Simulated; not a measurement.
# B: what a guessed cell relaxes into

Where does this trial cell of B go when cell and atoms are let free?

Method: DFT PBE, scalar-relativistic, plane waves, PAW.

## Step 1: The starting structure

Symmetry: P6/mmm, No. 191, hexagonal system. The conventional cell has a = 3.948 Å, b = 3.948 Å, c = 3.081 Å, α = 90.00°, β = 90.00°, γ = 120.00°. Around B (site symmetry mmm) lie 2 B at 1.14 Å. B (site symmetry -6m2) has 2 B at 1.54 Å as nearest neighbours. Around B (site symmetry -6m2) lie 3 B at 1.14 Å. B (site symmetry 6/mmm) is surrounded by 18 B at 2.28 to 2.50 Å.

As a file:

```xyz
8
Lattice="3.9484 0.0000 0.0000 -1.9742 3.4195 0.0000 0.0000 0.0000 3.0806" Properties=species:S:1:pos:R:3 pbc="T T T"
B     1.9742    0.0000    1.5403
B    -0.9871    1.7097    1.5403
B     0.9871    1.7097    1.5403
B     0.0000    2.2796    0.0000
B     1.9742    1.1398    0.0000
B     0.0000    2.2796    1.5403
B     1.9742    1.1398    1.5403
B     0.0000    0.0000    0.0000
```

Recipe of the guess: random cell by space group and Wyckoff sites (P6/mmm, No. 191). The dimensions are guesses.

## Step 2: Probe: one point on a coarse mesh

input.yaml reads:

```yaml
crystal:
  lattice:
    - [3.94844622, 0.0, 0.0]
    - [-1.97422311, 3.41945473, 0.0]
    - [0.0, 0.0, 3.08059945]
  atoms:
    - { symbol: B, position: [0.5, 0.0, 0.5] }
    - { symbol: B, position: [0.0, 0.5, 0.5] }
    - { symbol: B, position: [0.5, 0.5, 0.5] }
    - { symbol: B, position: [0.33333333, 0.66666667, 0.0] }
    - { symbol: B, position: [0.66666667, 0.33333333, 0.0] }
    - { symbol: B, position: [0.33333333, 0.66666667, 0.5] }
    - { symbol: B, position: [0.66666667, 0.33333333, 0.5] }
    - { symbol: B, position: [0.0, 0.0, 0.0] }
basis:
  ecutwfc: 420
kpoints:
  mp_grid: { grid: [6, 6, 6] }
hamiltonian:
  xc: pbe
scf:
  occupations: { method: gaussian, width: 0.1 }
  lower_state_search: "off"
output:
  forces: true
  stress: true
  eigenvalues: true
```

Launch:

```
$ dft run input.yaml --threads 1 --pin off --max-ram 2048MiB --backend cpu --events-out ev --progress --plain --runs-dir out
```

The program printed (excerpt; [...] marks lines left out):

```text
Warning: RAYON_NUM_THREADS=1 ignored (pool sized by the plan → 1); use --threads N
[...]
Pseudopotentials: kind: paw
Pseudopotential: B, paw, valence charge 3, recommended cutoff 420 eV (normal), B.paw
Functional definition: PBE
[...]
Crystal: 8 atoms, lattice volume = 41.593 Å³
Basis set: ecut = 420 eV, 827 PW (Γ), exchange–correlation on 54×54×48 points (8 copies of the dense FFT grid, shifted against one another)
Bands: 20, of which v1, the nominal top of the filled ones, is band 12 counted from 1 (11 counted from 0)
Symmetry: 24 space group operations
Space group: P6/mmm (ITA 191), of the structure as read, at distance tolerance 3.5e-5 Å
k-points: 28 of 216
[...]
SCF iter   1: F=—  HF=-1202.856504 eV  |F-HF|=—  |Δ(HF+E_count)|=         —  Δρ=6.85e-2  dr2=4.06e0  ethr=1.77e-3  ⟨swp⟩=5.7  Hψ=3101  notcnv=0  defer=5
[...]
SCF iter   7: F=-1201.852878 eV  HF=-1201.852878 eV  |F-HF|=1.19e-9  |Δ(HF+E_count)|=   1.59e-7  Δρ=4.60e-6  dr2=5.25e-9  ethr=4.17e-10  ⟨swp⟩=10.8  Hψ=3047  notcnv=0
[...]
SCF converged after 7 iterations
Free energy (F): -1201.852878 eV
[...]
E sigma→0 (E₀):  -1201.847438 eV
Entropy (-TS):   -0.010879 eV (-1.360 meV/atom)
Fermi energy:    14.455267 eV
[...]
--- Forces (eV/Å), atoms counted from 1 ---
  atom   1  B      0.00000000    -0.00000000     0.00000000
  atom   2  B     -0.00000000    -0.00000000     0.00000000
  atom   3  B      0.00000000     0.00000000     0.00000000
  atom   4  B      0.00000000    -0.00000000     0.00000000
  atom   5  B      0.00000000     0.00000000    -0.00000000
  atom   6  B      0.00000000     0.00000000     0.00000000
  atom   7  B      0.00000000    -0.00000000    -0.00000000
  atom   8  B     -0.00000000    -0.00000000     0.00000000
[...]
--- Stress (GPa, compression-positive) ---
      408.961746       0.000000      -0.000000
        0.000000     408.961746       0.000000
       -0.000000       0.000000     117.846636
  P = ⅓ Tr σ = 311.9234 GPa (3119.234 kbar)
--- Band table (eV; the first three rows and the last of 28) ---
  k-point 0: bands = ["-4.8409", "1.1781", "2.0572", "3.9480", "3.9480", "4.0160", "4.0160", "8.1441", "10.2037", "13.0450", "14.1308", "14.1308", "15.6888", "15.6888", "17.2706", "17.2706", "18.1306", "19.4547", "19.6282", "19.6282"]
[...]
```

It took 1.7 s on 1 thread of Intel Xeon Platinum 8259CL at 2.50GHz (Skylake/Cascade Lake), shared host; peak memory 0.43 GiB.

From the probe: pressure 311.9 GPa, largest force 0.00 eV/Å, gap on this mesh none (metal). A guess like this is first relaxed loosely on the coarse mesh.

## Step 3: Coarse relaxation

Changes to input.yaml since step 2:

```diff
@@ -27 +27,6 @@
   eigenvalues: true
+relax:
+  adjacent_minimum: "off"
+  f_tol: 0.04
+  max_steps: 70
+  cell: { stress_tol: 0.4 }
```

Launch:

```
$ dft run input.yaml --threads 1 --pin off --max-ram 2048MiB --backend cpu --events-out ev --progress --plain --runs-dir out
```

The program printed:

```text
Warning: RAYON_NUM_THREADS=1 ignored (pool sized by the plan → 1); use --threads N
Engine: dft, x86_64-unknown-linux-gnu
[... 3 set-up lines as earlier in the session ...]
  parameter kappa = 0.804
  parameter beta = 0.06672455060314922
  exchange = pbe_x(kappa = kappa, mu = beta*pi^2/3)
  correlation = pbe_c(beta = beta)
Crystal: 8 atoms, lattice volume = 41.593 Å³
Basis set: ecut = 420 eV, 827 PW (Γ), exchange–correlation on 54×54×48 points (8 copies of the dense FFT grid, shifted against one another)
Bands: 20, of which v1, the nominal top of the filled ones, is band 12 counted from 1 (11 counted from 0)
[... 2 set-up lines as earlier in the session ...]
k-points: 28 of 216
Non-local potential: B, projectors of the file, l = 0: 2, l = 1: 2, l = 2: 1
PAW form: soft (Blöchl's): semilocal exchange-correlation on the pseudo side does not see the compensation charge
PAW one-centre angular grid: B, 110 points (default); XC on 64 Gauss nodes
Initial density: superposition of atomic densities (neutral atoms: chi_scale 0, normalization atom), corrected by the library's trained network
Initial wavefunctions: pseudopotential atomic-orbital guess
Functional: x = pbe(κ = 0.804, μ = 0.2195149727645171), c = pbe(β = 0.06672455060314922)
SCF iter   1: F=—  HF=-1202.856504 eV  |F-HF|=—  |Δ(HF+E_count)|=         —  Δρ=6.85e-2  dr2=4.06e0  ethr=1.77e-3  ⟨swp⟩=5.7  Hψ=3101  notcnv=0  defer=5
preconditioner: auto → none  [metal: Δε(μ)=0.063 eV  Ē_g=12.957 eV  σ=0.100 eV  W_gap=0.34  n_scr=8 (ndim 8)  ℏωp=28.2 eV  f_vac=0.000  D(μ)=2.97/eV (n_scr^D=26)  sad-step TF]
SCF iter   2: F=—  HF=-1202.487048 eV  |F-HF|=—  |Δ(HF+E_count)|=   3.69e-1  Δρ=5.17e-2  dr2=2.53e0  ethr=1.77e-3  ⟨swp⟩=2.0  Hψ=915  notcnv=0  defer=63
SCF iter   3: F=—  HF=-1201.883421 eV  |F-HF|=—  |Δ(HF+E_count)|=   6.04e-1  Δρ=1.20e-2  dr2=1.25e-1  ethr=1.77e-3  ⟨swp⟩=3.1  Hψ=991  notcnv=0  defer=63
SCF iter   4: F=—  HF=-1201.852865 eV  |F-HF|=—  |Δ(HF+E_count)|=   3.06e-2  Δρ=1.23e-3  dr2=6.71e-4  ethr=5.23e-4  ⟨swp⟩=2.1  Hψ=912  notcnv=0  defer=63
SCF iter   5: F=—  HF=-1201.852853 eV  |F-HF|=—  |Δ(HF+E_count)|=   1.17e-5  Δρ=1.84e-4  dr2=1.15e-5  ethr=2.80e-6  ⟨swp⟩=2.8  Hψ=836  notcnv=0  defer=63
SCF iter   6: F=—  HF=-1201.852877 eV  |F-HF|=—  |Δ(HF+E_count)|=   2.42e-5  Δρ=3.25e-5  dr2=2.03e-7  ethr=4.77e-8  ⟨swp⟩=2.5  Hψ=795  notcnv=0  defer=63
SCF iter   7: F=-1201.852878 eV  HF=-1201.852878 eV  |F-HF|=1.20e-9  |Δ(HF+E_count)|=   1.59e-7  Δρ=4.60e-6  dr2=5.25e-9  ethr=4.17e-10  ⟨swp⟩=10.8  Hψ=3048  notcnv=0
SCF 1 converged in 7 iterations: F = -1201.852878 eV  dr2 = 5.25e-9
relax step   1: F+E_penalty+E_count = -1201.85287761 eV  Δ(F+E_penalty+E_count) = +0.000e0 eV  max|allowed force component| = 8.905e-17 eV/Å  Δτ_max = 0.0000 Å  P = +311.923 GPa  Ω = 41.593 Å³  (7 SCF iters, dr2 threshold 1.00e-7 eV, accepted)
Crystal: 8 atoms, lattice volume = 46.322 Å³
Basis set: ecut = 420 eV, 875 PW (Γ), exchange–correlation on 54×54×48 points (8 copies of the dense FFT grid, shifted against one another)
Initial density: handed on by an earlier stage of this run
Initial wavefunctions: those handed on with the density
SCF iter   1: F=—  HF=-1211.900753 eV  |F-HF|=—  |Δ(HF+E_count)|=         —  Δρ=5.13e-2  dr2=2.27e0  ethr=3.10e-3  ⟨swp⟩=7.1  Hψ=2954  notcnv=0  defer=5
preconditioner: auto → none  [metal: Δε(μ)=0.047 eV  Ē_g=12.022 eV  σ=0.100 eV  W_gap=0.26  n_scr=8 (ndim 8)  ℏωp=26.7 eV  f_vac=0.000  D(μ)=1.98/eV (n_scr^D=20)]
SCF iter   2: F=—  HF=-1211.329164 eV  |F-HF|=—  |Δ(HF+E_count)|=   5.72e-1  Δρ=1.88e-2  dr2=3.17e-1  ethr=3.10e-3  ⟨swp⟩=2.6  Hψ=1204  notcnv=0  defer=60
SCF iter   3: F=—  HF=-1211.239585 eV  |F-HF|=—  |Δ(HF+E_count)|=   8.96e-2  Δρ=2.93e-3  dr2=2.51e-3  ethr=1.32e-3  ⟨swp⟩=2.6  Hψ=944  notcnv=0  defer=60
SCF iter   4: F=—  HF=-1211.239623 eV  |F-HF|=—  |Δ(HF+E_count)|=   3.78e-5  Δρ=3.67e-4  dr2=3.74e-5  ethr=1.04e-5  ⟨swp⟩=2.1  Hψ=944  notcnv=0  defer=57
SCF iter   5: F=—  HF=-1211.239653 eV  |F-HF|=—  |Δ(HF+E_count)|=   3.04e-5  Δρ=6.39e-5  dr2=1.02e-6  ethr=1.56e-7  ⟨swp⟩=2.7  Hψ=848  notcnv=0  defer=57
SCF iter   6: F=-1211.239654 eV  HF=-1211.239654 eV  |F-HF|=7.02e-10  |Δ(HF+E_count)|=   2.79e-7  Δρ=7.30e-6  dr2=1.33e-8  ethr=3.33e-9  ⟨swp⟩=9.9  Hψ=2896  notcnv=0
SCF 2 converged in 6 iterations: F = -1211.239654 eV  dr2 = 1.33e-8
relax step   2: F+E_penalty+E_count = -1211.23965372 eV  Δ(F+E_penalty+E_count) = -9.387e0 eV  max|allowed force component| = 5.551e-17 eV/Å  Δτ_max = 0.0000 Å  P = +220.809 GPa  Ω = 46.322 Å³  energy of the carried Pulay correction = -1.426e-2 eV  (6 SCF iters, dr2 threshold 8.00e-7 eV, accepted)
Crystal: 8 atoms, lattice volume = 51.321 Å³
Basis set: ecut = 420 eV, 1001 PW (Γ), exchange–correlation on 54×54×48 points (8 copies of the dense FFT grid, shifted against one another)
SCF iter   1: F=—  HF=-1218.825435 eV  |F-HF|=—  |Δ(HF+E_count)|=         —  Δρ=4.42e-2  dr2=1.94e0  ethr=3.10e-3  ⟨swp⟩=7.2  Hψ=2918  notcnv=0  defer=4
preconditioner: auto → none  [metal: Δε(μ)=0.061 eV  Ē_g=11.273 eV  σ=0.100 eV  W_gap=0.32  n_scr=8 (ndim 8)  ℏωp=25.4 eV  f_vac=0.000  D(μ)=3.78/eV (n_scr^D=44)]
SCF iter   2: F=—  HF=-1218.343631 eV  |F-HF|=—  |Δ(HF+E_count)|=   4.82e-1  Δρ=1.52e-2  dr2=2.30e-1  ethr=3.10e-3  ⟨swp⟩=2.5  Hψ=1181  notcnv=0  defer=62
SCF iter   3: F=—  HF=-1218.280612 eV  |F-HF|=—  |Δ(HF+E_count)|=   6.30e-2  Δρ=2.47e-3  dr2=1.95e-3  ethr=9.58e-4  ⟨swp⟩=2.6  Hψ=949  notcnv=0  defer=62
SCF iter   4: F=—  HF=-1218.280801 eV  |F-HF|=—  |Δ(HF+E_count)|=   1.89e-4  Δρ=3.19e-4  dr2=3.07e-5  ethr=8.13e-6  ⟨swp⟩=2.0  Hψ=933  notcnv=0  defer=59
SCF iter   5: F=—  HF=-1218.280824 eV  |F-HF|=—  |Δ(HF+E_count)|=   2.31e-5  Δρ=4.82e-5  dr2=9.34e-7  ethr=1.28e-7  ⟨swp⟩=2.6  Hψ=846  notcnv=0  defer=59
SCF iter   6: F=-1218.280824 eV  HF=-1218.280824 eV  |F-HF|=5.49e-9  |Δ(HF+E_count)|=   7.91e-8  Δρ=4.51e-6  dr2=1.01e-8  ethr=3.33e-9  ⟨swp⟩=9.8  Hψ=2791  notcnv=0
the search or the solves at the SCF's close seem to have found levels that the self-consistency loop had missed (the run counts 1). By its estimate they hold under 1e-12 electrons; where the run keeps them, the occupations were computed again with them
SCF 3 converged in 6 iterations: F = -1218.280824 eV  dr2 = 1.01e-8
relax step   3: F+E_penalty+E_count = -1218.28082399 eV  Δ(F+E_penalty+E_count) = -7.041e0 eV  max|allowed force component| = 2.128e-16 eV/Å  Δτ_max = 0.0000 Å  P = +153.175 GPa  Ω = 51.321 Å³  energy of the carried Pulay correction = -2.778e-2 eV  (6 SCF iters, dr2 threshold 8.00e-7 eV, accepted)
[... from here on, the SCF cycles and remarks between the steps are left out ...]
relax step   4: F+E_penalty+E_count = -1223.46554947 eV  Δ(F+E_penalty+E_count) = -5.185e0 eV  max|allowed force component| = 1.856e-16 eV/Å  Δτ_max = 0.0000 Å  P = +102.543 GPa  Ω = 56.517 Å³  energy of the carried Pulay correction = -4.043e-2 eV  (6 SCF iters, dr2 threshold 8.00e-7 eV, accepted)
relax step   5: F+E_penalty+E_count = -1227.35676267 eV  Δ(F+E_penalty+E_count) = -3.891e0 eV  max|allowed force component| = 2.274e-16 eV/Å  Δτ_max = 0.0000 Å  P = +71.049 GPa  Ω = 59.966 Å³  energy of the carried Pulay correction = -4.832e-2 eV  (6 SCF iters, dr2 threshold 8.00e-7 eV, accepted)
relax step   6: F+E_penalty+E_count = -1230.05705691 eV  Δ(F+E_penalty+E_count) = -2.700e0 eV  max|allowed force component| = 1.018e-16 eV/Å  Δτ_max = 0.0000 Å  P = +48.871 GPa  Ω = 63.644 Å³  energy of the carried Pulay correction = -5.617e-2 eV  (6 SCF iters, dr2 threshold 8.00e-7 eV, accepted)
relax step   7: F+E_penalty+E_count = -1231.76484894 eV  Δ(F+E_penalty+E_count) = -1.708e0 eV  max|allowed force component| = 8.327e-17 eV/Å  Δτ_max = 0.0000 Å  P = +26.956 GPa  Ω = 68.952 Å³  energy of the carried Pulay correction = -6.645e-2 eV  (6 SCF iters, dr2 threshold 8.00e-7 eV, accepted)
relax step   8: F+E_penalty+E_count = -1232.60491170 eV  Δ(F+E_penalty+E_count) = -8.401e-1 eV  max|allowed force component| = 2.183e-16 eV/Å  Δτ_max = 0.0000 Å  P = +8.374 GPa  Ω = 75.330 Å³  energy of the carried Pulay correction = -7.758e-2 eV  (6 SCF iters, dr2 threshold 8.00e-7 eV, accepted)
relax step   9: F+E_penalty+E_count = -1232.74394577 eV  Δ(F+E_penalty+E_count) = -1.390e-1 eV  max|allowed force component| = 4.221e-17 eV/Å  Δτ_max = 0.0000 Å  P = -1.731 GPa  Ω = 80.380 Å³  energy of the carried Pulay correction = -8.572e-2 eV  (6 SCF iters, dr2 threshold 8.00e-7 eV, accepted)
relax step  10: F+E_penalty+E_count = -1232.76330925 eV  Δ(F+E_penalty+E_count) = -1.936e-2 eV  max|allowed force component| = 3.585e-17 eV/Å  Δτ_max = 0.0000 Å  P = +0.163 GPa  Ω = 79.261 Å³  energy of the carried Pulay correction = -8.396e-2 eV  (6 SCF iters, dr2 threshold 8.00e-7 eV, accepted)
relax step  11: F+E_penalty+E_count = -1233.93999085 eV  Δ(F+E_penalty+E_count) = -1.177e0 eV  max|allowed force component| = 3.585e-17 eV/Å  Δτ_max = 0.0000 Å  P = +7.259 GPa  Ω = 79.261 Å³  stress off target by 9.99e0 GPa  SCF on the basis re-selected at this cell (its energy is not comparable with the rows above)  (6 SCF iters)
relax step  12: F+E_penalty+E_count = -1234.06563950 eV  Δ(F+E_penalty+E_count) = -1.256e-1 eV  max|allowed force component| = 2.891e-17 eV/Å  Δτ_max = 0.0000 Å  P = +0.764 GPa  Ω = 83.486 Å³  energy of the carried Pulay correction = -6.961e-3 eV  (6 SCF iters, dr2 threshold 8.00e-7 eV, accepted)
relax step  13: F+E_penalty+E_count = -1234.06658946 eV  Δ(F+E_penalty+E_count) = -9.500e-4 eV  max|allowed force component| = 8.500e-17 eV/Å  Δτ_max = 0.0000 Å  P = -0.032 GPa  Ω = 84.104 Å³  energy of the carried Pulay correction = -8.159e-3 eV  (6 SCF iters, dr2 threshold 8.00e-7 eV, accepted)
iter 1 solved again at ethr=1.30e-7 eV; its pass at ethr=3.10e-3 eV (dr2=3.13e-5 eV) is discarded
SCF iter   1: F=—  HF=-1234.075433 eV  |F-HF|=—  |Δ(HF+E_count)|=         —  Δρ=1.88e-4  dr2=3.21e-6  ethr=1.30e-7  ⟨swp⟩=3.2  Hψ=4364  notcnv=0
preconditioner: auto → none  [metal: Δε(μ)=0.001 eV  Ē_g=9.023 eV  σ=0.100 eV  W_gap=0.01  n_scr=8 (ndim 8)  ℏωp=19.8 eV  f_vac=0.000  D(μ)=4.75/eV (n_scr^D=44)]
SCF iter   2: F=—  HF=-1234.075463 eV  |F-HF|=—  |Δ(HF+E_count)|=   2.96e-5  Δρ=9.64e-5  dr2=8.12e-7  ethr=1.34e-8  ⟨swp⟩=2.2  Hψ=903  notcnv=0
SCF iter   3: F=—  HF=-1234.075469 eV  |F-HF|=—  |Δ(HF+E_count)|=   6.48e-6  Δρ=3.65e-6  dr2=8.28e-9  ethr=3.38e-9  ⟨swp⟩=2.0  Hψ=900  notcnv=0
iter 4 did not close the SCF: its close was put off for the readings that it lacked (scf_convergence_deferred on its scf_iter line)
SCF iter   4: F=-1234.075469 eV  HF=-1234.075469 eV  |F-HF|=1.45e-10  |Δ(HF+E_count)|=   6.66e-9  Δρ=7.06e-7  dr2=4.48e-10  ethr=3.45e-11  ⟨swp⟩=2.8  Hψ=928  notcnv=0
iter 5 did not close the SCF: its close was put off for the readings that it lacked (scf_convergence_deferred on its scf_iter line)
SCF iter   5: F=-1234.075469 eV  HF=-1234.075469 eV  |F-HF|=2.05e-12  |Δ(HF+E_count)|=  1.11e-10  Δρ=1.43e-7  dr2=1.57e-11  ethr=1.86e-12  ⟨swp⟩=2.0  Hψ=855  notcnv=0
SCF iter   6: F=-1234.075469 eV  HF=-1234.075469 eV  |F-HF|=6.82e-13  |Δ(HF+E_count)|=  6.14e-12  Δρ=2.59e-8  dr2=3.71e-13  ethr=1.00e-12  ⟨swp⟩=2.5  Hψ=1782  notcnv=0
SCF 14 converged in 6 iterations: F = -1234.075469 eV  dr2 = 3.71e-13
relax step  14: F+E_penalty+E_count = -1234.07546909 eV  Δ(F+E_penalty+E_count) = -8.880e-3 eV  max|allowed force component| = 9.946e-17 eV/Å  Δτ_max = 0.0000 Å  P = -0.002 GPa  Ω = 84.104 Å³  stress off target by 1.35e-1 GPa  SCF on the basis re-selected at this cell (its energy is not comparable with the rows above)  (6 SCF iters)
basis re-selected at this cell: Δ(F+E_penalty+E_count) = -8.880e-3 eV, ΔP = +0.030 GPa vs the last step (what re-selecting the basis moved, of the pressure what is left beyond the Pulay correction that the steps carried, after the strain that the cell walked since its last selection, with what the two solves' SCF thresholds leave and, on support functions, any second-order correction that the steps lacked; it is no measure of the basis error at this ecutwfc). This SCF's stress stands 1.35e-1 GPa from its target on what of the cell is left free (relax.cell.stress_tol is 4.00e-1 GPa) and its largest allowed force component is 9.95e-17 eV/Å (relax.f_tol is 4.00e-2 eV/Å): within both
SCF converged after 6 iterations
Free energy (F): -1234.075469 eV
Harris-Foulkes:  -1234.075469 eV  (|F-HF|=6.82e-13)
Internal energy: -1234.051733 eV  (E = F + TS)
E sigma→0 (E₀):  -1234.063601 eV
Entropy (-TS):   -0.023736 eV (-2.967 meV/atom)
Fermi energy:    5.938186 eV
--- Per-component energies (eV) ---
  E_band       = -16.920067
  E_kinetic    = 362.014443
  E_local      = -425.431782  (includes V_loc(G=0)·N_el)
  E_nonlocal   = 102.139266
  E_hartree    = 127.769853
  E_xc         = -245.618158
  E_vxc        = -289.807812  (∫ρ·V_xc dr)
  E_paw        = -628.713430  (= ΣΔE_a)
  E_vpaw       = -21.373871  (= ΣTr[D̂ρ^β])
  E_aug_tail   = -0.000020  (compensation charges beyond the density's cutoff)
  E_ewald      = -526.211906
  E_smearing   = -0.023736  (= −TS)
  E_closure    = -0.000000  (closes the sum)
  Σ components = -1234.075469   (vs F -1234.075469, Δ=0.00e0)
--- Forces (eV/Å), atoms counted from 1 ---
  atom   1  B      0.00000000    -0.00000000     0.00000000
  atom   2  B     -0.00000000     0.00000000    -0.00000000
  atom   3  B      0.00000000    -0.00000000     0.00000000
  atom   4  B     -0.00000000     0.00000000     0.00000000
  atom   5  B      0.00000000    -0.00000000    -0.00000000
  atom   6  B      0.00000000     0.00000000     0.00000000
  atom   7  B     -0.00000000    -0.00000000    -0.00000000
  atom   8  B     -0.00000000     0.00000000    -0.00000000
  max |Σ_I F_I| component: 1.85e-17 eV/Å
--- Stress (GPa, compression-positive) ---
        0.065330       0.000000       0.000000
        0.000000       0.065330       0.000000
        0.000000       0.000000      -0.135468
  P = ⅓ Tr σ = -0.0016 GPa (-0.016 kbar)
--- Band table (eV; the first three rows and the last of 28) ---
  k-point 0: bands = ["-8.7850", "-6.6888", "-3.4088", "-3.4088", "-1.0203", "-1.0203", "-0.9550", "0.3383", "0.5121", "4.8726", "4.8726", "7.3556", "8.4007", "8.4007", "9.1401", "9.2665", "9.8424", "9.8424", "9.8920", "10.7076"]
  k-point 1: bands = ["-8.4905", "-6.4510", "-3.0663", "-3.0663", "-1.9330", "-0.6959", "-0.6959", "-0.4077", "0.8206", "5.1441", "5.1441", "5.9381", "5.9381", "7.6156", "9.1969", "9.1969", "9.2269", "9.4230", "10.1790", "10.6775"]
  k-point 2: bands = ["-7.6600", "-5.8233", "-3.8025", "-2.1055", "-2.1055", "-1.8410", "0.1491", "0.1491", "1.6459", "3.0383", "3.0383", "5.6556", "5.6556", "6.1634", "7.2602", "7.2602", "9.5466", "9.6337", "9.6337", "9.7659"]
  k-point 27: bands = ["-6.2089", "-6.2089", "-4.1018", "-4.1018", "-1.7217", "-0.0460", "-0.0460", "0.5329", "1.6854", "3.0656", "3.6582", "3.6582", "4.4937", "7.0327", "7.7645", "7.7645", "8.0758", "8.3527", "8.3527", "10.8208"]
--- Relaxed structure (12 steps of the walk, 12 accepted, 2 SCFs on fresh bases) ---
  F+E_penalty+E_count = -1234.07546909 eV   max|allowed force component| = 9.946e-17 eV/Å   (the final SCF, on the basis selected at the relaxed cell)
  cell:  # Å, volume = 84.1040 Å³
    - [5.607357118782641, -5.852786361832929e-34, 0.0]
    - [-2.8036785593913205, 4.856113712957283, 2.6749002144955944e-17]
    - [0.0, 2.409827524511263e-17, 3.0886558455187987]
  atoms:
    - { symbol: B, position: [0.5, 3.851859888774472e-34, 0.5] }
    - { symbol: B, position: [-1.2406152671431795e-18, 0.5, 0.5] }
    - { symbol: B, position: [0.5, 0.5, 0.5] }
    - { symbol: B, position: [0.3333333333333333, 0.6666666666666666, 7.703719777548943e-34] }
    - { symbol: B, position: [0.6666666666666666, 0.3333333333333333, 3.851859888774472e-34] }
    - { symbol: B, position: [0.3333333333333333, 0.6666666666666666, 0.5] }
    - { symbol: B, position: [0.6666666666666666, 0.3333333333333333, 0.5] }
    - { symbol: B, position: [2.9469526870644147e-35, -1.5700966832475656e-35, -4.0701839405871045e-38] }
```

It took 30 s on 1 thread of Intel Xeon Platinum 8259CL at 2.50GHz (Skylake/Cascade Lake), shared host; peak memory 0.46 GiB.

Step by step:

| step | E - E(step 1) (eV/cell) | largest force component (eV/Å) | pressure (GPa) | volume (Å³) |
| --- | --- | --- | --- | --- |
| 1 | 0.0000 | 0.0000 | 311.92 | 41.59 |
| 2 | -9.3868 | 0.0000 | 220.81 | 46.32 |
| 3 | -16.4279 | 0.0000 | 153.17 | 51.32 |
| 4 | -21.6127 | 0.0000 | 102.54 | 56.52 |
| 5 | -25.5039 | 0.0000 | 71.05 | 59.97 |
| 6 | -28.2042 | 0.0000 | 48.87 | 63.64 |
| 7 | -29.9120 | 0.0000 | 26.96 | 68.95 |
| 8 | -30.7520 | 0.0000 | 8.37 | 75.33 |
| 9 | -30.8911 | 0.0000 | -1.73 | 80.38 |
| 10 | -30.9104 | 0.0000 | 0.16 | 79.26 |
| 11 | -32.0871 | 0.0000 | 7.26 | 79.26 |
| 12 | -32.2128 | 0.0000 | 0.76 | 83.49 |
| 13 | -32.2137 | 0.0000 | -0.03 | 84.10 |
| 14 | -32.2226 | 0.0000 | 0.00 | 84.10 |

Step 1 is the start. Steps 11, 14 each repeat the geometry before them on a plane-wave basis chosen anew, so the energy can jump there without any move.

|  | before | after | change |
| --- | --- | --- | --- |
| a (Å) | 3.948 | 5.607 | +42.0 % |
| b (Å) | 3.948 | 5.607 | +42.0 % |
| c (Å) | 3.081 | 3.089 | +0.3 % |
| volume (Å³/atom) | 5.20 | 10.51 | +102.2 % |
| shortest distance (Å) | 1.140 | 1.544 | +35.5 % |
| space group (0.01 Å) | P6/mmm | P6/mmm | same |

Forces and stress were held to the start's 24 operations: a distortion of lower symmetry was not tested.

[end of part 1 of 2]
